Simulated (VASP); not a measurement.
# PbS: parallel tempering

PbS, Cmcm (no. 63), 8 atoms in the cell. PBE, parallel tempering; PAW potentials Pb, S (PBE set).

Ensemble: parallel tempering; Temperatures (K): 500, 550, 605, 666; Steps between swap attempts: 5.

## Input

01/INCAR:
```
GGA = PE
PREC = Normal
ENCUT = 260
EDIFF = 1e-05
NELMIN = 4
NELM = 60
ALGO = Normal
LREAL = Auto
LASPH = .TRUE.
ISMEAR = 0
SIGMA = 0.05
ISYM = 0
LWAVE = .FALSE.
LCHARG = .FALSE.
IBRION = 0
NSW = 400
POTIM = 2.0
ISIF = 2
RANDOM_SEED = 453197 0 0
MDALGO = 1
ANDERSEN_PROB = 0.1
IMAGES = 4
LTEMPER = .TRUE.
NTEMPER = 5
TEBEG = 500
TEEND = 500
```

02/INCAR:
```
GGA = PE
PREC = Normal
ENCUT = 260
EDIFF = 1e-05
NELMIN = 4
NELM = 60
ALGO = Normal
LREAL = Auto
LASPH = .TRUE.
ISMEAR = 0
SIGMA = 0.05
ISYM = 0
LWAVE = .FALSE.
LCHARG = .FALSE.
IBRION = 0
NSW = 400
POTIM = 2.0
ISIF = 2
RANDOM_SEED = 453198 0 0
MDALGO = 1
ANDERSEN_PROB = 0.1
IMAGES = 4
LTEMPER = .TRUE.
NTEMPER = 5
TEBEG = 550
TEEND = 550
```

03/INCAR:
```
GGA = PE
PREC = Normal
ENCUT = 260
EDIFF = 1e-05
NELMIN = 4
NELM = 60
ALGO = Normal
LREAL = Auto
LASPH = .TRUE.
ISMEAR = 0
SIGMA = 0.05
ISYM = 0
LWAVE = .FALSE.
LCHARG = .FALSE.
IBRION = 0
NSW = 400
POTIM = 2.0
ISIF = 2
RANDOM_SEED = 453199 0 0
MDALGO = 1
ANDERSEN_PROB = 0.1
IMAGES = 4
LTEMPER = .TRUE.
NTEMPER = 5
TEBEG = 605
TEEND = 605
```

04/INCAR:
```
GGA = PE
PREC = Normal
ENCUT = 260
EDIFF = 1e-05
NELMIN = 4
NELM = 60
ALGO = Normal
LREAL = Auto
LASPH = .TRUE.
ISMEAR = 0
SIGMA = 0.05
ISYM = 0
LWAVE = .FALSE.
LCHARG = .FALSE.
IBRION = 0
NSW = 400
POTIM = 2.0
ISIF = 2
RANDOM_SEED = 453200 0 0
MDALGO = 1
ANDERSEN_PROB = 0.1
IMAGES = 4
LTEMPER = .TRUE.
NTEMPER = 5
TEBEG = 666
TEEND = 666
```

INCAR:
```
SYSTEM = PbS
ALGO = Normal
ANDERSEN_PROB = 0.1
EDIFF = 1E-5
ENCUT = 260
GGA = PE
IBRION = 0
IMAGES = 4
ISIF = 2
ISMEAR = 0
ISYM = 0
LASPH = .True.
LCHARG = .False.
LREAL = Auto
LTEMPER = .True.
LWAVE = .False.
MDALGO = 1
NELM = 60
NELMIN = 4
NSW = 400
NTEMPER = 5
POTIM = 2.0
PREC = Normal
RANDOM_SEED = 453197 0 0
SIGMA = 0.05
TEBEG = 500
TEEND = 500
```

KPOINTS:
```
k-points
0
Gamma
  2 1 2
```

01/POSCAR:
```
PbS
1.0
    4.1599053900      0.0000000000      0.0000000000
    0.0000000000     11.9825937300      0.0000000000
    0.0000000000      0.0000000000      4.2793209400
Pb S
4 4
Direct
    0.0000000000      0.8694366500      0.2500000000
    0.5000000000      0.6305633500      0.7500000000
    0.5000000000      0.3694366500      0.2500000000
    0.0000000000      0.1305633500      0.7500000000
    0.0000000000      0.6452029100      0.2500000000
    0.5000000000      0.8547970900      0.7500000000
    0.5000000000      0.1452029100      0.2500000000
    0.0000000000      0.3547970900      0.7500000000
```

02/POSCAR:
```
PbS
1.0
    4.1599053900      0.0000000000      0.0000000000
    0.0000000000     11.9825937300      0.0000000000
    0.0000000000      0.0000000000      4.2793209400
Pb S
4 4
Direct
    0.0000000000      0.8694366500      0.2500000000
    0.5000000000      0.6305633500      0.7500000000
    0.5000000000      0.3694366500      0.2500000000
    0.0000000000      0.1305633500      0.7500000000
    0.0000000000      0.6452029100      0.2500000000
    0.5000000000      0.8547970900      0.7500000000
    0.5000000000      0.1452029100      0.2500000000
    0.0000000000      0.3547970900      0.7500000000
```

03/POSCAR:
```
PbS
1.0
    4.1599053900      0.0000000000      0.0000000000
    0.0000000000     11.9825937300      0.0000000000
    0.0000000000      0.0000000000      4.2793209400
Pb S
4 4
Direct
    0.0000000000      0.8694366500      0.2500000000
    0.5000000000      0.6305633500      0.7500000000
    0.5000000000      0.3694366500      0.2500000000
    0.0000000000      0.1305633500      0.7500000000
    0.0000000000      0.6452029100      0.2500000000
    0.5000000000      0.8547970900      0.7500000000
    0.5000000000      0.1452029100      0.2500000000
    0.0000000000      0.3547970900      0.7500000000
```

04/POSCAR:
```
PbS
1.0
    4.1599053900      0.0000000000      0.0000000000
    0.0000000000     11.9825937300      0.0000000000
    0.0000000000      0.0000000000      4.2793209400
Pb S
4 4
Direct
    0.0000000000      0.8694366500      0.2500000000
    0.5000000000      0.6305633500      0.7500000000
    0.5000000000      0.3694366500      0.2500000000
    0.0000000000      0.1305633500      0.7500000000
    0.0000000000      0.6452029100      0.2500000000
    0.5000000000      0.8547970900      0.7500000000
    0.5000000000      0.1452029100      0.2500000000
    0.0000000000      0.3547970900      0.7500000000
```

Commands:
```
cat potpaw_PBE.64/Pb/POTCAR potpaw_PBE.64/S/POTCAR > POTCAR
mpirun -np 4 vasp_std > vasp.out
```

## Result

Mean potential energy by target temperature, over all images (they swap their temperatures):

| Target temperature (K) | Mean potential energy (eV/atom) |
|---|---|
| 500 | -4.1729 |
| 550 | -4.1700 |
| 605 | -4.1665 |
| 666 | -4.1640 |

01/OSZICAR:
```
N       E                     dE             d eps       ncg     rms          rms(c)
DAV:   1     0.156824733075E+03    0.15682E+03   -0.10229E+04   200   0.743E+02
DAV:   2    -0.174157266627E+02   -0.17424E+03   -0.17053E+03   245   0.168E+02
DAV:   3    -0.351555896434E+02   -0.17740E+02   -0.17611E+02   244   0.576E+01
DAV:   4    -0.356499509396E+02   -0.49436E+00   -0.49352E+00   256   0.106E+01
DAV:   5    -0.356609194858E+02   -0.10969E-01   -0.10965E-01   271   0.160E+00    0.191E+01
DAV:   6    -0.331829933370E+02    0.24779E+01   -0.81653E+00   202   0.102E+01    0.112E+01
DAV:   7    -0.331919832329E+02   -0.89899E-02   -0.21640E+00   272   0.497E+00    0.647E+00
DAV:   8    -0.331716363202E+02    0.20347E-01   -0.13280E-01   244   0.156E+00    0.282E+00
DAV:   9    -0.331694454065E+02    0.21909E-02   -0.23397E-02   256   0.583E-01    0.108E+00
DAV:  10    -0.331696166735E+02   -0.17127E-03   -0.11382E-03   253   0.165E-01    0.478E-01
DAV:  11    -0.331695636131E+02    0.53060E-04   -0.92592E-04   272   0.109E-01    0.154E-01
DAV:  12    -0.331695977980E+02   -0.34185E-04   -0.11493E-04   236   0.533E-02    0.290E-02
[... left out ...]
    371 T=   242. E= -.33262543E+02 F= -.33481230E+02 E0= -.33481230E+02  EK= 0.21869E+00 SP= 0.00E+00 SK= 0.00E+00
    399 T=   584. E= -.32989061E+02 F= -.33517717E+02 E0= -.33517717E+02  EK= 0.52866E+00 SP= 0.00E+00 SK= 0.00E+00
[... last step whole ...]
       N       E                     dE             d eps       ncg     rms          rms(c)
DAV:   1    -0.335095139153E+02    0.82047E-02   -0.15786E-02   216   0.151E+00    0.129E-01
DAV:   2    -0.335098421409E+02   -0.32823E-03   -0.35909E-03   203   0.289E-01    0.743E-02
DAV:   3    -0.335098351219E+02    0.70189E-05   -0.76411E-05   279   0.483E-02    0.470E-02
DAV:   4    -0.335098287312E+02    0.63907E-05   -0.14713E-05   135   0.180E-02
    400 T=   576. E= -.32988548E+02 F= -.33509829E+02 E0= -.33509829E+02  EK= 0.52128E+00 SP= 0.00E+00 SK= 0.00E+00
```

Limits: 800 fs of 8 atoms are too short for converged averages; the cell is only 4.2 Å across, so each atom moves in step with near copies of itself.

VASP 6.6.1 took 1620 s on 4 cores (Intel Xeon 6975P-C (Granite Rapids)), a shared host.
